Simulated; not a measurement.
Method: DFT PBE, scalar-relativistic, plane waves, PAW. Settings: cutoff 420 eV, Γ-centred meshes spaced at most about 0.3 Å⁻¹, and about 0.25 Å⁻¹ or finer for metals (2π included), Gaussian smearing. Spin is collinear in cells that carry moments; the others ran without spin or lost their moments.

All energies are static (0 K, no zero-point motion).

Two relaxed structures of Sc2AlAs3:

A. (no moments)

```
Sc Al As
1.0
     4.98317    0.00000    0.00000
     0.00000    4.98317    0.00000
     0.00000    0.00000    7.90763
Sc Al As
2 1 3
Direct
  0.50000 0.50000 0.18782
  0.50000 0.50000 0.81218
  0.00000 0.00000 0.00000
  0.50000 0.00000 0.00000
  0.00000 0.50000 0.00000
  0.50000 0.50000 0.50000
```

B. (parallel moments up to 0.5 μB)

```
Sc Al As
1.0
     5.06238    0.00000    0.00000
    -2.53119    4.38415    0.00000
     0.00000    0.00000    5.49207
Sc Al As
2 1 3
Direct
  0.33333 0.66667 0.00000
  0.66667 0.33333 0.00000
  0.00000 0.00000 0.50000
  0.33333 0.66667 0.50000
  0.66667 0.33333 0.50000
  0.00000 0.00000 0.00000
```

Question: Which would you expect to be lower, and how large is the difference?

Answer: B is lower, by 52 meV/atom. A has space group P4/mmm (No. 123), 32.7 Å³/atom and no gap on its mesh; B has space group P6/mmm (No. 191), 20.3 Å³/atom and no gap. Counting As atoms around Al and Sc (those within 1.25 times the shortest such distance or 1.15 times the sum of covalent radii, 1.27 where that leaves under three; a plus sign parts nearer from farther groups), A has Sc 1+4, Al 4 and B has Sc 5, Al 8. Their magnetic states differ too, which can make part of the margin. The denser one is the lower, and pressure would at first widen the difference. In A, Sc is surrounded by 1 As at 2.47 Å, 4 As at 2.90 Å and 1 Sc at 2.97 Å; around Al lie 4 As at 2.49 Å; As on a site of symmetry mmm has 2 Al at 2.49 Å and 4 Sc at 2.90 Å; 1 more site not described. In B, around Sc lie 2 As at 2.75 Å, 3 As at 2.92 Å and 3 Sc at 2.92 Å; around Al lie 2 As at 2.75 Å and 6 As at 2.92 Å; As on a site of symmetry -6m2 has 2 Sc at 2.75 Å, 3 Al at 2.92 Å and 3 As at 2.92 Å; 1 more site not described. Both come from invented guesses. The lowest form computed isn't among them: it has space group P-4m2 (No. 115), 19.3 Å³/atom and lies 0.49 eV/atom below the best shown.

The magnetic state reached may not be the lowest. Cells relaxed within their symmetry can be saddle points. Some candidate types were left out of the draw beforehand, so a known form may be missing.
